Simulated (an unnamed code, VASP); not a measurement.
# Mn: VASP beside the unnamed code

Contents of INCAR:

```
PREC = Accurate
ENCUT = 600
EDIFF = 1E-6
ISMEAR = -1
SIGMA = 0.1
LREAL = F
LASPH = T
NELM = 80
ALGO = Normal
ISIF = 3
LWAVE = F
LCHARG = F
GGA = B5
ALDAX = 1.0
AGGAX = 1.0
AGGAC = 1.0
ALDAC = 0.0
IBRION = 2
NSW = 80
EDIFFG = -0.01
```

KPOINTS

```
regular mesh
0
Gamma
  11 11 11
```

The input POSCAR:

```
Mn
1.0
    0.0000000000      2.5125686141      2.5125686141
    2.5125686141      0.0000000000      2.5125686141
    2.5125686141      2.5125686141      0.0000000000
Mn
2
Direct
    0.1250000000      0.1250000000      0.1250000000
    0.8750000000      0.8750000000      0.8750000000
```

Input for the unnamed code:

```yaml
crystal:
  lattice:
    - [0.0, 2.5125686141, 2.5125686141]
    - [2.5125686141, 0.0, 2.5125686141]
    - [2.5125686141, 2.5125686141, 0.0]
  atoms:
    - { symbol: Mn, position: [0.125, 0.125, 0.125] }
    - { symbol: Mn, position: [0.875, 0.875, 0.875] }
hamiltonian:
  xc: blyp
  pseudopotentials:
    kind: paw
    paw:
      Mn: "pseudopotentials/Mn.paw"
basis:
  ecutwfc: 420
  fft_grid_basis: typed
kpoints:
  mp_grid: { grid: [11, 11, 11], shift: [0, 0, 0] }
magnetization:
  spin_polarized: false
scf:
  occupations: { method: fermi_dirac, width: 0.1 }
relax:
  max_steps: 60
  f_tol: 0.01
  cell: {}
output:
  write_density: true
  write_potential: true
  elf: true
  volumetric_format: npy
```

The cell was built by a generator and needn't be a form met in nature.

Alike in both runs: task relaxation of cell and atoms; functional BLYP; k mesh 11 × 11 × 11; occupations fermi-dirac, width 0.1 eV; no spin polarisation.

|  | VASP | unnamed code |
| --- | --- | --- |
| version | VASP 6.6.1 | unnamed code |
| potentials or method | VASP PAW PBE potentials, release 64 (Mn_pv) | plane waves (420 eV) with PAW, scalar-relativistic |
| plane-wave cutoff (eV) | 600 | 420 |
| valence electrons in the cell | 26 | 30 |

|  | VASP | unnamed code | unnamed code less VASP |
| --- | --- | --- | --- |
| relaxed volume (Å³/atom) | 15.83 | 15.78 | -0.053 |
| relaxed cell length with the largest relative difference (Å) | 3.551 | 3.547 | -0.0040 |

The two sets of potentials don't hold the same shells in valence.

Caveats: the PAW data sets were made with another functional, which shifts forces and pressure a little (VASP); the run has no spin polarisation. Spin polarisation is off, so any magnetic state and its effect on volume and gap are missing.
